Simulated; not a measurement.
**137Ba NMR of the central transition in Ba₂SiO₄**

Cell: a COD entry, its atoms then relaxed with PBE in this cell.

Space group Pnma (No. 62); a = 7.5130, b = 5.7720, c = 10.2250 Å.

| site | Wyckoff | site symmetry | x | y | z |
| --- | --- | --- | --- | --- | --- |
| Ba1 | 4c | .m. | 0.8398 | 0.7500 | 0.0844 |
| Ba5 | 4c | .m. | 0.0097 | 0.7500 | 0.6939 |
| Si | 4c | .m. | 0.7720 | 0.7500 | 0.4210 |
| O13 | 4c | .m. | 0.9902 | 0.7500 | 0.4147 |
| O17 | 4c | .m. | 0.6947 | 0.7500 | 0.5732 |
| O21 | 8d | 1 | 0.6912 | 0.9837 | 0.3506 |

One atom of each set is listed.

Level of theory: DFT, r2SCAN, plane waves and PAW, scalar-relativistic, 500 eV cutoff, Γ-centred 3×4×3 k-points, Fermi–Dirac smearing 0.02 eV.

137Ba has I = 3/2 and Q = 236.0 mb (Pyykkö 2018); at 28.2 T its Larmor frequency is ν₀ = 134.3 MHz (from the bare nuclear moment; shielding lowers the observed one by a per cent or two). Only the quadrupole interaction is simulated: positions count from each site's isotropic chemical shift, and shift anisotropy, dipolar and J coupling are left out.

The Ba sites: Ba1 (4 atoms; 10 O at 2.63–3.24 Å; also 1 O at 3.56 Å); Ba5 (4 atoms; 9 O at 2.67–3.09 Å).

Fitted components of the simulated spectrum:

```tsv
component	|C_Q| (MHz)	η
A	37.6	0.70
B	57.5	0.95
```

Problem. Which site most likely gives which component?

Solution. By the calculation, A is Ba1, B is Ba5. Like point charges on the first shell alone (each adding as 1/d³) would put Ba1 above Ba5: the covalent part of each bond and the atoms beyond the first shell count as well.

With ν_Q/ν₀ up to 0.21, terms beyond second order are no longer negligible.

The largest force is 0.5 eV/Å, so the atoms aren't at the calculated equilibrium and relaxing them would move these values. Without spin–orbit coupling (the program notes it for Ba) the gradients can shift by some per cent, and by up to a factor of two, as the program warns.

Timing: the run behind this (28 atoms in its input) took 2 min on one thread of Intel Xeon Platinum 8259CL (Skylake/Cascade Lake). The command was `dft run input.yaml --threads 1 --pin off --max-ram 3072MiB --backend cpu --events-out ev --progress --plain --runs-dir out`. The host was shared with other jobs. The program was a development build.
